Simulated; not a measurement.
All numbers below come from DFT PBE, scalar-relativistic, plane waves, PAW. All cells share a 420 eV cutoff and Γ-centred k meshes spaced about 0.3 Å⁻¹ or finer (0.25 for metals, 2π included). Collinear spin where magnetic atoms keep a moment.

These are static total energies at zero pressure.

Two relaxed structures of MnNbB3:

1. (no moments)

```cif
data_structure
_symmetry_space_group_name_H-M 'P4mm'
_symmetry_Int_Tables_number 99
_cell_length_a 2.8998
_cell_length_b 2.8998
_cell_length_c 5.4980
_cell_angle_alpha 90.000
_cell_angle_beta 90.000
_cell_angle_gamma 90.000
_cell_volume 46.23
loop_
_atom_site_label
_atom_site_type_symbol
_atom_site_symmetry_multiplicity
_atom_site_Wyckoff_symbol
_atom_site_fract_x
_atom_site_fract_y
_atom_site_fract_z
_atom_site_occupancy
Mn1 Mn 1 b 0.50000 0.50000 0.93262 1
Nb1 Nb 1 a 0.00000 0.00000 0.57903 1
B1 B 1 a 0.00000 0.00000 0.04786 1
B2 B 2 c 0.50000 0.00000 0.24125 1
```

2. (no moments)

```cif
data_structure
_symmetry_space_group_name_H-M 'P-6m2'
_symmetry_Int_Tables_number 187
_cell_length_a 3.4229
_cell_length_b 3.4229
_cell_length_c 4.5902
_cell_angle_alpha 90.000
_cell_angle_beta 90.000
_cell_angle_gamma 120.000
_cell_volume 46.58
loop_
_atom_site_label
_atom_site_type_symbol
_atom_site_symmetry_multiplicity
_atom_site_Wyckoff_symbol
_atom_site_fract_x
_atom_site_fract_y
_atom_site_fract_z
_atom_site_occupancy
Mn1 Mn 1 b 0.00000 0.00000 0.50000 1
Nb1 Nb 1 c 0.33333 0.66667 0.00000 1
B1 B 2 i 0.66667 0.33333 0.69371 1
B2 B 1 d 0.33333 0.66667 0.50000 1
```

Question: Which would you expect to be lower, and how large is the difference?

Answer: Cell 1 is lower, by 34 meV/atom. Cell 1 has space group P4mm (No. 99), 9.2 Å³/atom and no gap on its mesh; cell 2 has space group P-6m2 (No. 187), 9.3 Å³/atom and no gap. Counting B atoms around Mn and Nb (those within 1.25 times the shortest such distance or 1.15 times the sum of covalent radii; a plus sign parts nearer from farther groups), cell 1 has Mn 8, Nb 4+1+1 and cell 2 has Mn 3+6, Nb 8. Cell 1 holds B–B nets (shortest 1.80 Å); cell 2 holds B–B pairs (shortest 1.78 Å). In cell 1, Mn has 8 B at 2.15–2.23 Å and 4 Nb at 2.83 Å; Nb has 4 B at 2.36 Å, 1 B at 2.58 Å, 4 Mn at 2.83 Å, 4 Nb at 2.90 Å and 1 B at 2.92 Å; B on a site of symmetry 4mm is surrounded by 4 B at 1.80 Å, 4 Mn at 2.15 Å, 1 Nb at 2.58 Å, 4 B at 2.90 Å and 1 Nb at 2.92 Å; 1 more site not described. In cell 2, Mn has 3 B at 1.98 Å, 6 B at 2.17 Å and 6 Nb at 3.03 Å; around Nb lie 8 B at 2.30–2.43 Å and 6 Mn at 3.03 Å; around B on a site of symmetry 3m lie 1 B at 1.78 Å, 3 B at 2.17 Å, 3 Mn at 2.17 Å and 3 Nb at 2.43 Å; 1 more site not described. Both come from trial cells of a structure search, whose lowest cell (Amm2, 9.4 Å³/atom) lies 136 meV/atom below the lower of the two.

Trial moments fell under 0.15 μB along the way in P4mm and P-6m2; another start might hold them. With atoms moved at random, cell 2 (by 170 meV/atom) fell into a lower structure. Cell 1 had no clear such test and can be a saddle point. Some structure types and database cells were kept out of the candidates from the start, so a known form may be missing.

Run times: 5 of the runs behind this (PBE cell relaxation; inputs of 5 atoms) needed 54 s to 4.6 min of wall time each (median 2.6 min), on one thread of Intel Xeon at 2.7 GHz. Launch command: `dft run input.yaml --threads 1 --pin off --max-ram 2560MiB --backend cpu --events-out ev --progress --plain --runs-dir out`. The hosts were shared, and the program was a development build.
